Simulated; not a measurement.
AlIn2Sb3, ordered on the zincblende lattice (I-4m2) with 6 atoms a cell, relaxed with r2SCAN. Space group I-4m2 (No. 119), tetragonal; conventional cell a = 4.540 Å, c = 19.302 Å, 33.16 Å³ an atom. Al is surrounded by 4 Sb at 2.70 Å; Sb is surrounded by 2 Al at 2.70 Å and 2 In at 2.83 Å; In is surrounded by 4 Sb at 2.82–2.83 Å; Sb is surrounded by 4 In at 2.82 Å.

```yaml
crystal:
  lattice:
    - [-2.27012, 2.27012, 9.65106]
    - [2.27012, -2.27012, 9.65106]
    - [2.27012, 2.27012, -9.65106]
  atoms:
    - { symbol: Al, position: [0.00000, 0.00000, 0.00000] }
    - { symbol: Sb, position: [0.42389, 0.92389, 0.50000] }
    - { symbol: In, position: [0.33654, 0.33654, 0.00000] }
    - { symbol: Sb, position: [0.75000, 0.25000, 0.50000] }
    - { symbol: In, position: [0.66346, 0.66346, 0.00000] }
    - { symbol: Sb, position: [0.07611, 0.57611, 0.50000] }
```

4 runs of a PAW code on this cell differ in the functional (and in the settings that go with it). Levels are in eV from each run's valence top; v1 is the last filled band, c1 the first empty one.

Run A, mean stress -0.1 GPa (compression positive):

| point | v4 | v3 | v2 | v1 | c1 | c2 |
| --- | --- | --- | --- | --- | --- | --- |
| Γ | -1.78 | -0.11 | 0.00 | 0.00 | 0.85 | 1.78 |
| X | -2.76 | -2.75 | -2.37 | -2.36 | 1.81 | 1.83 |
| P | -2.68 | -2.55 | -2.47 | -2.47 | 2.03 | 2.23 |
| N | -1.52 | -1.04 | -0.92 | -0.85 | 1.28 | 2.38 |

Run B, mean stress 0.0 GPa (compression positive):

| point | v4 | v3 | v2 | v1 | c1 | c2 |
| --- | --- | --- | --- | --- | --- | --- |
| Γ | -1.70 | -0.13 | 0.00 | 0.00 | 0.61 | 1.47 |
| X | -2.65 | -2.64 | -2.27 | -2.26 | 1.50 | 1.57 |
| P | -2.58 | -2.44 | -2.37 | -2.37 | 1.70 | 1.95 |
| N | -1.45 | -1.01 | -0.89 | -0.81 | 1.00 | 2.06 |

Run C, mean stress +1.4 GPa (compression positive):

| point | v4 | v3 | v2 | v1 | c1 | c2 |
| --- | --- | --- | --- | --- | --- | --- |
| Γ | -1.63 | -0.13 | 0.00 | 0.00 | 0.15 | 1.24 |
| X | -2.56 | -2.54 | -2.17 | -2.17 | 1.27 | 1.33 |
| P | -2.47 | -2.35 | -2.28 | -2.27 | 1.47 | 1.71 |
| N | -1.39 | -0.97 | -0.86 | -0.78 | 0.69 | 1.74 |

Run D, mean stress -0.3 GPa (compression positive):

| point | v4 | v3 | v2 | v1 | c1 | c2 |
| --- | --- | --- | --- | --- | --- | --- |
| Γ | -1.83 | -0.07 | 0.00 | 0.00 | 1.43 | 2.41 |
| X | -2.83 | -2.83 | -2.42 | -2.41 | 2.43 | 2.45 |
| P | -2.75 | -2.61 | -2.53 | -2.52 | 2.66 | 2.86 |
| N | -1.56 | -1.05 | -0.95 | -0.88 | 1.88 | 3.03 |

**Question.** Match the runs to PBE, r2SCAN, HSE06, PBE0.

**Answer.** A is HSE06, B is r2SCAN, C is PBE, D is PBE0. In order of the gap: PBE 0.15, r2SCAN 0.61, HSE06 0.85, PBE0 1.43 eV.

The cell comes from a prototype generator: it can be a known phase or a hypothetical one. Spin polarisation is off.

Spin-orbit coupling is left out, which matters wherever the heavy atoms make up the band edges.

The program warns that its thresholds are loose for a hybrid's stress.

Wall times with 6 atoms in the input: PBE band structure, 29 s; r2SCAN single point, 31 s; PBE relaxation, 77 s; r2SCAN relaxation, 2.2 min; PBE0 single point, 4.3 min; HSE06 single point, 4.7 min. They ran on 4 threads of Arm Neoverse V1. Launch command: `dft run input.yaml --threads 4 --pin off --max-ram 6451MiB --backend cpu --events-out ev --progress --plain --runs-dir out`. This isn't a like-for-like benchmark. The hosts were shared, and the program was a development build.
